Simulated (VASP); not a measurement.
# Rh: saddle point by the improved dimer method

Rh, defect, 15 atoms in the cell. PBE, improved dimer method; PAW potentials Rh_pv (PBE set).

Path: a Rh atom hops into a neighbouring Rh vacancy; Atoms free in the vibrations (from 0): 3, 7, 10, 11, 14.

## Input

INCAR.step1:
```
SYSTEM = Rh
ALGO     = Normal         ! electronic algorithm
EDIFF    = 1E-7           ! SCF threshold, eV
EDIFFG   = -0.005         ! ionic threshold
ENCUT    = 250            ! plane-wave cutoff, eV
IBRION   = 2              ! ionic algorithm
ISIF     = 2              ! what is computed and relaxed
ISMEAR   = 1              ! smearing method
ISYM     = 0            
KPAR     = 8            
LASPH    = .TRUE.         ! aspherical terms in the spheres
LCHARG   = .FALSE.        ! write CHGCAR
LREAL    = .FALSE.        ! projectors in reciprocal space
LWAVE    = .FALSE.        ! write WAVECAR
NELM     = 100            ! most SCF steps
NSW      = 100            ! ionic steps
POTIM    = 0.5            ! step
PREC     = Accurate       ! precision mode
SIGMA    = 0.1            ! smearing width, eV
```

INCAR.step2, as INCAR.step1 but for:
```
- EDIFF = 1E-7
- EDIFFG = -0.005
+ EDIFF = 1E-6
+ EDIFFG = -0.02
```

INCAR.step3, as INCAR.step2 but for:
```
- IBRION = 2
- ISIF = 2
- NSW = 100
- POTIM = 0.5
+ IBRION = 44
+ NSW = 600
```

INCAR.step4, as INCAR.step3 but for:
```
- EDIFF = 1E-6
- EDIFFG = -0.02
- IBRION = 44
- NSW = 600
+ EDIFF = 1E-7
+ IBRION = 5
+ NFREE = 2
+ NSW = 1
+ POTIM = 0.015
```

KPOINTS:
```
k-points
0
Gamma
  3 3 3
```

POSCAR.step1:
```
Rh
1.0
   -3.7957000000      3.7957000000      3.7957000000
    3.7957000000     -3.7957000000      3.7957000000
    3.7957000000      3.7957000000     -3.7957000000
Rh
15
Direct
    0.5000000000      0.5000000000      0.0000000000
    0.5000000000      0.0000000000      0.5000000000
    0.0000000000      0.5000000000      0.5000000000
    0.5000000000      0.2500000000      0.2500000000
    0.0000000000      0.7500000000      0.2500000000
    0.0000000000      0.2500000000      0.7500000000
    0.5000000000      0.7500000000      0.7500000000
    0.2500000000      0.5000000000      0.2500000000
    0.7500000000      0.0000000000      0.2500000000
    0.7500000000      0.5000000000      0.7500000000
    0.2500000000      0.0000000000      0.7500000000
    0.2500000000      0.2500000000      0.5000000000
    0.7500000000      0.7500000000      0.5000000000
    0.7500000000      0.2500000000      0.0000000000
    0.2500000000      0.7500000000      0.0000000000
```

POSCAR.step2:
```
Rh
1.0
   -3.7957000000      3.7957000000      3.7957000000
    3.7957000000     -3.7957000000      3.7957000000
    3.7957000000      3.7957000000     -3.7957000000
Rh
15
Direct
    0.5000000000      0.5000000000      0.0000000000
    0.5000000000      0.0000000000      0.5000000000
    0.0000000000      0.5000000000      0.5000000000
    0.0000000000      0.0000000000      0.0000000000
    0.0000000000      0.7500000000      0.2500000000
    0.0000000000      0.2500000000      0.7500000000
    0.5000000000      0.7500000000      0.7500000000
    0.2500000000      0.5000000000      0.2500000000
    0.7500000000      0.0000000000      0.2500000000
    0.7500000000      0.5000000000      0.7500000000
    0.2500000000      0.0000000000      0.7500000000
    0.2500000000      0.2500000000      0.5000000000
    0.7500000000      0.7500000000      0.5000000000
    0.7500000000      0.2500000000      0.0000000000
    0.2500000000      0.7500000000      0.0000000000
```

POSCAR.step3:
```
Rh                                      
1.0
   -3.7957000000      3.7957000000      3.7957000000
    3.7957000000     -3.7957000000      3.7957000000
    3.7957000000      3.7957000000     -3.7957000000
Rh
15
Direct
    0.5124511845      0.5152428644      1.0079620621
    0.5163218758      0.0072541037      0.5060761252
    0.0108133679      0.4992507325      0.5009189515
    0.2664600633      0.1412226732      0.1427467220
    0.0114703389      0.7547382424      0.2552499742
    1.0166511256      0.2560927068      0.7584991176
    0.5198883756      0.7627626667      0.7621721975
    0.2671865377      0.5161481482      0.2658756735
    0.7721819842      0.0146103575      0.2582399060
    0.7676589966      0.5102928117      0.7543139995
    0.2686379190      1.0067040601      0.7505708652
    0.2690883213      0.2636612994      0.5151762693
    0.7658223344      0.7456866923      0.5036020237
    0.7682338155      0.2547471960      1.0063264792
    0.2643145339      0.7525723242      1.0027072002

    0.0000009273      0.0557744134      0.0434777947
   -0.0000002910      0.0434775469      0.0557711899
    0.0000004114      0.0434771693      0.0434795464
    0.0000000637     -0.6825796373     -0.6825805149
   -0.0000000302      0.0556536279      0.0435976283
   -0.0000002915      0.0435981827      0.0556519194
   -0.0000000512      0.0435973524      0.0435983064
   -0.0001187719      0.0557725892      0.0556527260
    0.0121742151      0.0434778422      0.0435979397
   -0.0121739837      0.0434780657      0.0435986006
    0.0001183243      0.0557725990      0.0556525848
   -0.0001223606      0.0556517827      0.0557742660
   -0.0121756313      0.0435974880      0.0434779276
    0.0121765612      0.0435981242      0.0434769404
    0.0001209083      0.0556528538      0.0557731447
```

POSCAR.step4:
```
Rh
1.0
   -3.7957000000      3.7957000000      3.7957000000
    3.7957000000     -3.7957000000      3.7957000000
    3.7957000000      3.7957000000     -3.7957000000
Rh
15
Selective dynamics
Direct
    0.5202523566      0.4977604711      0.0221430323  F F F
    0.5202810169      0.0230340497      0.4968571225  F F F
    0.0042605015      0.5022464150      0.5015152764  F F F
    0.2663566228      0.1336788333      0.1326131982  T T T
    0.0126967235      0.7691661624      0.2432244313  F F F
    0.0127645975      0.2437338324      0.7686484696  F F F
    0.5287606266      0.7643176118      0.7638945818  F F F
    0.2665337407      0.5343904531      0.2743457663  T T T
    0.7665154311      0.0129590213      0.2532417841  F F F
    0.7665703040      0.5128603796      0.7532163342  F F F
    0.2665862275      0.9916805011      0.7318943239  T T T
    0.2663881018      0.2747646079      0.5333542638  T T T
    0.7664409020      0.7538214388      0.5122087018  F F F
    0.7663833660      0.2538316449      0.0121932114  F F F
    0.2663902556      0.7327414567      0.9910870689  T T T
```

POSCAR.step5:
```
Rh
1.0
   -3.7957000000      3.7957000000      3.7957000000
    3.7957000000     -3.7957000000      3.7957000000
    3.7957000000      3.7957000000     -3.7957000000
Rh
15
Selective dynamics
Direct
    0.5000000044      0.4999999661      0.9999998450  F F F
    0.5000002913      0.0000001170      0.5000000411  F F F
    0.0000000654      0.4999997885      0.5000000014  F F F
    0.4959512064      0.2479755696      0.2479757011  T T T
    0.0000000321      0.7520244140      0.2479755537  F F F
    0.9999999154      0.2479757078      0.7520242747  F F F
    0.5040486735      0.7520243197      0.7520243134  F F F
    0.2479755274      0.4959511524      0.2479755663  T T T
    0.7520243367      0.0000001194      0.2479757577  F F F
    0.7520243568      0.5040486347      0.7520242575  F F F
    0.2479754492      0.9999999833      0.7520244718  T T T
    0.2479757058      0.2479757379      0.4959513657  T T T
    0.7520244484      0.7520244683      0.5040489259  F F F
    0.7520244974      0.2479755927      0.9999999665  F F F
    0.2479754897      0.7520244288      0.9999999583  T T T
```

Commands (each step's output is kept before the next begins):
```
cat potpaw_PBE.64/Rh_pv/POTCAR > POTCAR
cp INCAR.step1 INCAR
cp POSCAR.step1 POSCAR
mpirun -np 8 vasp_std > vasp.out
cp INCAR.step2 INCAR
cp POSCAR.step2 POSCAR
mpirun -np 8 vasp_std > vasp.out
# the block under the positions in POSCAR is the starting axis: the straight line between the two relaxed ends
cp INCAR.step3 INCAR
cp POSCAR.step3 POSCAR
mpirun -np 8 vasp_std > vasp.out
# POSCAR: the saddle point
cp INCAR.step4 INCAR
cp POSCAR.step4 POSCAR
mpirun -np 8 vasp_std > vasp.out
# POSCAR: the relaxed minimum
cp POSCAR.step5 POSCAR
mpirun -np 8 vasp_std > vasp.out
```

## Result

- Barrier (eV): 1.932
- Barrier with zero-point energies (eV): 1.931
- Imaginary frequency (cm⁻¹): 100
- Imaginary modes at the saddle: 1
- Attempt frequency (THz): 3.9
- Force evaluations of the dimer: 40
- Largest force left (eV/Å): 0.0129

Vibrations (cm⁻¹; a negative value is imaginary):

| Mode | Minimum | Saddle |
|---|---|---|
| 1 | 213 | 277 |
| 2 | 206 | 239 |
| 3 | 198 | 220 |
| 4 | 190 | 210 |
| 5 | 180 | 200 |
| 6 | 178 | 185 |
| 7 | 176 | 180 |
| 8 | 165 | 178 |
| 9 | 163 | 178 |
| 10 | 160 | 177 |
| 11 | 153 | 148 |
| 12 | 146 | 131 |
| 13 | 139 | 98 |
| 14 | 135 | 71 |
| 15 | 118 | -100 |

Harmonic rate, classical:

| Temperature (K) | Jumps per second |
|---|---|
| 300 | 1.3e-20 |
| 600 | 0.00023 |
| 900 | 58 |

The cell is Rh (16 atoms) with one Rh atom missing.

Limits: the cell holds 15 atoms, so the vacancy or interstitial meets its own images and the barrier isn't that of a lone defect; the attempt frequency counts five atoms alone, the hopping one and four around it, while all others are held.

VASP 6.6.1 took 1886 s on 8 cores (AMD EPYC 7R13 (Zen 3)), a shared host.
